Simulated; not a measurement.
Single points with PBEsol, PAW, spin-restricted, at the geometries given.

**Question.** Rank them by the largest force on an atom, smallest first.
A.
CaAl2Ge2 (420 eV, 5×5×3 mesh on the cell that ran, as a rule the primitive one, gaussian 0.0368 eV)
```
Ca Al Ge
1.0
     2.15399    3.66876   -0.01420
    -2.14373    3.66284   -0.04545
     0.05407   -0.05959    7.33875
Ca Al Ge
1 2 2
Direct
  0.99545 0.97063 0.00325
  0.30489 0.37102 0.63916
  0.67735 0.64995 0.35793
  0.30850 0.30383 0.26967
  0.68149 0.66277 0.74714
```
B.
CuP4 (420 eV, 6×6×4 mesh on the cell that ran, as a rule the primitive one, fermi-dirac 0.1 eV)
Space group P2_1/c (No. 14). a = 5.048 Å, b = 4.990 Å, c = 7.385 Å, α = 90.00°, β = 98.66°, γ = 90.00°
```json
{"atom": "P", "site": "4e", "symmetry": "1", "x": "0.7481", "y": "0.2928", "z": "0.7461"}
{"atom": "P", "site": "4e", "symmetry": "1", "x": "0.6036", "y": "0.8904", "z": "0.4013"}
{"atom": "Cu", "site": "2a", "symmetry": "-1", "x": "0.0000", "y": "0.0000", "z": "0.0000"}
```
C.
TiPd (420 eV, 9×9×9 mesh on the cell that ran, as a rule the primitive one, fermi-dirac 0.1 eV)
```
Ti Pd
1.0
     3.90653    0.00000    0.00000
     0.00000    3.90653    0.00000
     0.00000    0.00000    3.69170
Ti Pd
2 2
Direct
  0.00000 0.50000 0.50000
  0.50000 0.00000 0.50000
  0.00000 0.00000 0.00000
  0.50000 0.50000 0.00000
```

**Answer.** C (0.00 eV/Å), A (1.21 eV/Å), B (1.49 eV/Å).

Origins: TiPd, a known structure type with other elements, at an estimated volume; CaAl2Ge2, a known structure type with other elements, at an estimated volume; CuP4, a known structure type with other elements, at an estimated volume. Caveats for one or more cells: the k mesh is coarse if the cell is a metal.

Timing: 3 timed runs behind this (inputs of 4 to 10 atoms) took 25 s to 2.3 min of wall time each, on one thread (processor not recorded). The program was a development build.
